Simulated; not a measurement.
Here is an unrelaxed guess for LiAlH4.

```
CELL_PARAMETERS angstrom
4.19938 0.00000 0.00000
0.00000 4.74013 0.00000
0.00000 0.00000 10.95214
ATOMIC_POSITIONS crystal
Li 0.50000 0.50000 0.17805
Li 0.50000 0.50000 0.82195
Li 0.00000 0.00000 0.50000
Al 0.50000 0.00000 0.32195
Al 0.00000 0.50000 0.00000
Al 0.50000 0.00000 0.67805
H 0.50000 0.24799 0.25058
H 0.50000 0.75201 0.74942
H 0.50000 0.75201 0.25058
H 0.50000 0.24799 0.74942
H 0.24799 0.50000 0.08831
H 0.25201 0.00000 0.58974
H 0.75201 0.50000 0.08831
H 0.74799 0.00000 0.58974
H 0.25201 0.00000 0.41026
H 0.74799 0.00000 0.41026
H 0.75201 0.50000 0.91169
H 0.24799 0.50000 0.91169
```

Method: DFT PBE, scalar-relativistic, plane waves, PAW. Plane waves to 420 eV, a k mesh through Γ of 4×4×2 on the computed 18-atom cell and Gaussian smearing (0.10 eV); no spin polarisation.

Energies over the elements count from the elements' standard structures at the same level (H₂ as a molecule), with no fitted energy shifts.

Question: Estimate its pressure, forces and energy as it stands.

Answer: The pressure is 23.0 GPa (the mean over three directions, positive in compression), the largest force is 2.48 eV/Å, and the energy is +0.40 eV/atom against the elements. The shortest distance is 1.41 Å.

Question: Is it a good guess?

Answer: A rough one: relaxing gains about 0.42 eV/atom in 13 ionic steps and ends at −0.020 eV/atom on the finer mesh. The symmetry stays Pmmm (No. 47). The volume per atom grows by 75.0 %, from 12.1 to 21.2 Å³. The shortest distance goes from 1.41 Å (Al–H) to 1.62 Å (Al–H). Conventional cell: a = 5.260 Å, b = 5.632 Å, c = 12.878 Å. Li on a site of symmetry mm2 has 4 H at 1.79–1.81 Å; around Al on a site of symmetry mm2 lie 4 H at 1.62 Å; H on its first site has 1 Al at 1.62 Å and 1 Li at 1.81 Å; 4 more sites not described.

The last run used a 6×6×2 mesh (in the run's order of axes) for its 18-atom cell and Gaussian smearing of 0.02 eV. With hydrogen, zero-point motion can shift formation energies by some tens of meV/atom. The relaxation can't lower the symmetry of the start, and the grade says only how near the guess is to its own end. Symmetry constrained the relaxation, so the result can be a saddle point. Another cell of LiAlH4 relaxed alike, in Cmcm, lies 120 meV/atom lower, so this cell isn't the stable form at this level.

Wall times, where recorded: PBE single point (18 atoms), 6.6 s; PBE cell relaxation (3 runs, 12 to 18 atoms), 23 s to 2 min each. They ran on one thread of Arm Neoverse V1 or Arm Neoverse V2. Launch command: `dft run input.yaml --threads 1 --pin off --max-ram 2560MiB --backend cpu --events-out ev --progress --plain --runs-dir out`. Each time covers all that its run computed. The hosts were shared, so the times are rough. The program was a development build.
